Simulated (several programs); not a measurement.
Many methods on one cell: SnBr₂ (2H monolayer)

A free-standing 2H monolayer of SnBr₂, relaxed with r2SCAN in the unnamed code, was computed with several methods. The sheet's in-plane cell has a = 4.166 Å, b = 4.166 Å (γ = 120.0°), and its outermost atoms lie 3.67 Å apart along the normal. Sn is surrounded by 6 Br at 3.03 Å; Br is surrounded by 3 Sn at 3.03 Å. All values are calculated for a non-magnetic cell, which may be hypothetical.

```
Sn Br
1.0
     4.16631    0.00000    0.00000
    -2.08315    3.60813    0.00000
     0.00000    0.00000   30.43400
Sn Br
1 2
Direct
  0.33333 0.66667 0.29572
  0.66667 0.33333 0.35608
  0.66667 0.33333 0.23536
```
The sheet repeats along a and b alone.

Gaps and times are for a single point on this cell. Times are rough, from shared hosts (AMD EPYC 7R13 Processor; Arm Neoverse V1; NVIDIA H100 80GB HBM3), and each method has its own mesh and cell size. PM6 (MOPAC), PM7 (MOPAC), GFN1-xTB (tblite), GFN2-xTB (tblite) treat a cluster of cells at its zone centre, which samples few k points: where these miss a band edge, the gap comes out too large for that reason alone. Gaps from k meshes are read at a limited set of points (mesh, symmetry points, PBE's band edges), so each method's own least gap may be somewhat smaller. xTB and the PM methods were fitted mostly to molecules, and can miss a solid's gap by electronvolts. Minimal bases can be far off for gaps. Times of the plane-wave ladder aren't listed, since it ran on unlike processors and cards. GLLB-SC's gap includes the derivative discontinuity. d marks a direct gap, i an indirect one (no mark: not told apart), a dash a value that wasn't computed or didn't pass its checks.

```tsv
method	kind	gap (eV)	atoms computed	processor time
GFN1-xTB (tblite)	tight binding	3.86	cluster	–
PM7 (MOPAC)	semi-empirical	7.40	cluster	–
GFN2-xTB (tblite)	tight binding	3.86	cluster	–
PM6 (MOPAC)	semi-empirical	6.26	cluster	–
light PBE (260 eV and a coarse mesh)	light plane-wave	2.54 i	3	4.8 s
PBE/single zeta (GPAW)	small basis	2.62 i	3	–
PBE+SOC	semilocal	2.43 i	3	–
LDA	semilocal	2.43 i	3	–
PBE	semilocal	2.52 i	3	–
Hartree-Fock	exact exchange	8.40 i	3	–
HSE06	hybrid	3.21 i	3	–
r2SCANh	hybrid	3.26 i	3	–
r2SCAN	semilocal	2.74 i	3	–
PBE0	hybrid	3.90 i	3	–
GLLB-SC (GPAW)	model potential	4.11	3	–
HSE06+SOC	hybrid	3.11 i	3	–
```

Against HSE06 (3.21 eV) and with closed or daggered gaps left aside, the nearest gap at the points sampled is that of r2SCANh (+0.05 eV) and the farthest that of Hartree-Fock (+5.19 eV). HSE06 is only a yardstick of convenience, and nearness to it can be luck.

Only the rows marked +SOC include spin-orbit coupling.
